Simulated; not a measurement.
## Formation energy of Zr2As (CdCl2 type)

```
As Zr
1.0
     1.90932   -1.10235    5.12283
     0.00000    2.20469    5.12283
    -1.90932   -1.10235    5.12283
As Zr
1 2
Direct
  0.00000 0.00000 0.00000
  0.24185 0.24185 0.24185
  0.75815 0.75815 0.75815
```

The cell comes from a relaxation on PAW files under the same functional, begun from a prototype that needn't be the stable phase.

Level of theory: DFT with PBEsol, scalar-relativistic, in the program; a Γ-centred 12×12×12 k mesh, Fermi–Dirac smearing of 0.05 eV, no spin polarisation. LAPW: all electrons, basis error target 0.5 meV/atom; PAW: frozen-core files, cutoff 420 eV.

The elements are taken as As grey As, Zr hcp, each relaxed on PAW files under the same functional and computed by the same method as the compound; zero-point and thermal terms are left out. The functional lacks long-range dispersion, which matters for the layered or molecular reference states.

The PAW files were made under PBE.

What is the formation energy by LAPW, and how far do the other methods lie from it?

-0.639 eV/atom; PAW -0.1 meV/atom. The compound is bound against these elements; other compounds of the system weren't compared.

Give the LAPW value for one formula unit in kJ/mol.

-0.639 eV/atom × 3 atoms × 96.485 kJ/(mol·eV) = -185.0 kJ/mol, at zero temperature and without zero-point motion.

How does the cell move when LAPW relaxes it further?

The volume goes from 21.564 to 21.575 Å³/atom (+0.05 %).

What Bader charges does the PAW density give?

As1 -1.75 e, Zr2 +0.87 e.

Timing: 3 timed runs behind this (inputs of 3 atoms) took 53 s to 5.8 min of wall time each, on one thread of Intel Xeon Platinum 8259CL (Skylake/Cascade Lake). Launch command: `dft run input.yaml --threads 1 --pin off --max-ram 3072MiB --backend cpu --events-out ev --progress --plain --runs-dir out`. The hosts were shared, so the times are rough. The program was a development build.
